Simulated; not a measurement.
LaLu₂N₃: which arrangement of La and Lu?

Method: DFT PBE, scalar-relativistic, plane waves, PAW. Settings: cutoff 420 eV, Γ-centred meshes spaced at most about 0.3 Å⁻¹, and about 0.25 Å⁻¹ or finer for metals (2π included), Gaussian smearing. No spin polarisation.

These are static total energies at zero pressure. Each row is a relaxed arrangement of La and Lu on shared sites of the rock salt type. The column n gives the unlike atoms among the 12 nearest shared sites, averaged over those sites; energies count from the lowest row.

| row | space group | source | atoms | n (of 12) | V (Å³/atom) | gap on mesh (eV) | ΔE (meV/atom) |
| --- | --- | --- | --- | --- | --- | --- | --- |
| 1 | P-3m1 (No. 164) | invented | 6 | 4.00 | 15.10 | 0 | 0.0 |
| 2 | I4/mmm (No. 139) | invented | 6 | 5.33 | 15.41 | 0 | ? |
| 3 | C2/m (No. 12) | invented | 12 | 6.00 | 15.21 | 0.11 | 12.7 |
| 4 | Immm (No. 71) | invented | 6 | 6.67 | 15.26 | 0 | 25.1 |
| 5 | C2/c (No. 15) | invented | 12 | 6.67 | 15.26 | 0.13 | 23.9 |

The cell of row 2:

```cif
data_structure
_symmetry_space_group_name_H-M 'I4/mmm'
_symmetry_Int_Tables_number 139
_cell_length_a 3.5185
_cell_length_b 3.5185
_cell_length_c 14.9391
_cell_angle_alpha 90.000
_cell_angle_beta 90.000
_cell_angle_gamma 90.000
_cell_volume 184.95
loop_
_atom_site_label
_atom_site_type_symbol
_atom_site_symmetry_multiplicity
_atom_site_Wyckoff_symbol
_atom_site_fract_x
_atom_site_fract_y
_atom_site_fract_z
_atom_site_occupancy
La1 La 2 a 0.00000 0.00000 0.00000 1
Lu1 Lu 4 e 0.50000 0.50000 0.17265 1
N1 N 2 b 0.50000 0.50000 0.00000 1
N2 N 4 e 0.50000 0.50000 0.32536 1
```

Q: Fit ΔE against n, as a model with nearest pairs alone would have it, and estimate the missing value.

A: Over the 4 rows the mean n is 5.8350 and the mean energy is 15.42 meV/atom. The sums of products of deviations are S_xx = 4.789 and S_xy = 43.01, so the slope is 43.01/4.789 = 8.981 (r = 0.97, rms misfit 2.5 meV/atom). At 5.33 the line gives 15.42 + (8.981) × (5.33 − 5.8350) = 10.9 meV/atom. The computed value is 50.1 meV/atom, so the line is off by -39.2 meV/atom, more than the largest miss among the fitted rows (4.2 meV/atom), so the trend is a weak guide for this row. Series like this were kept mostly where the rows, the open one included, follow a line; many others don't. The slope is positive: unlike neighbours cost energy, so like atoms tend to gather.

For metals, differences of a few meV/atom aren't resolved. Kohn–Sham gaps at this level usually fall short of measured ones. Only small cells were tried; in real samples the shared sites are often disordered. Some types were kept out of the candidates beforehand, so the set may lack a known form.
